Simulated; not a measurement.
BIr:

```
B Ir
1.0
     2.73593    0.00000    0.00000
     0.00000    2.73593    0.00000
     0.00000    0.00000    2.73593
B Ir
1 1
Cartesian
  1.3680 1.3680 1.3680
  0.0000 0.0000 0.0000
```

The cell was built by a generator and needn't be a form met in nature.

* Program: an electronic-structure code
* Task: relaxation of cell and atoms
* Functional: B3LYP
* Potentials or basis: built-in PAW
* Cutoff: 420 eV (not typed: the program's choice for these potentials)
* k mesh: 5 × 5 × 5
* Occupations: fermi-dirac, width 0.05 eV
* Spin: no spin polarisation

At the start: volume 10.24 Å³/atom.

**Question.** How do energy, volume and symmetry change on relaxing?

**Answer.** It ends after 5 steps and the volume is 10.40 Å³/atom (+1.5 %); space group Pm-3m (No. 221, to 0.05 Å).

Step by step:
```csv
step,energy change (eV),largest force (eV/Å),volume (Å³)
1,0.0000,0.0000,20.48
2,-0.0030,0.0000,20.99
3,-0.0049,0.0000,20.80
4,-0.0049,0.0000,20.80
5,-0.0052,0.0000,20.80
```

Final structure:
```xyz
2
Lattice="2.7500 0.0000 0.0000 0.0000 2.7500 0.0000 0.0000 0.0000 2.7500" Properties=species:S:1:pos:R:3 pbc="T T T"
B     1.3750    1.3750    1.3750
Ir    0.0000    0.0000    0.0000
```

Caveat: the k mesh is coarse (spacing up to 0.46 Å⁻¹), so the values aren't converged, least of all with exact exchange; the plane-wave basis is chosen anew once the cell has moved, so the energies of steps on either side of that aren't comparable; the PAW data sets come from PBE, with cores solved anew for the run's functional, which leaves a small shift of forces and pressure.

Timing: the B3LYP cell relaxation behind this (2 atoms in its input) took 23 s of wall time on one NVIDIA H100 GPU, with 2 threads of AMD EPYC 7R13 (Zen 3). The host was shared, so the time is rough. The program was a development build.
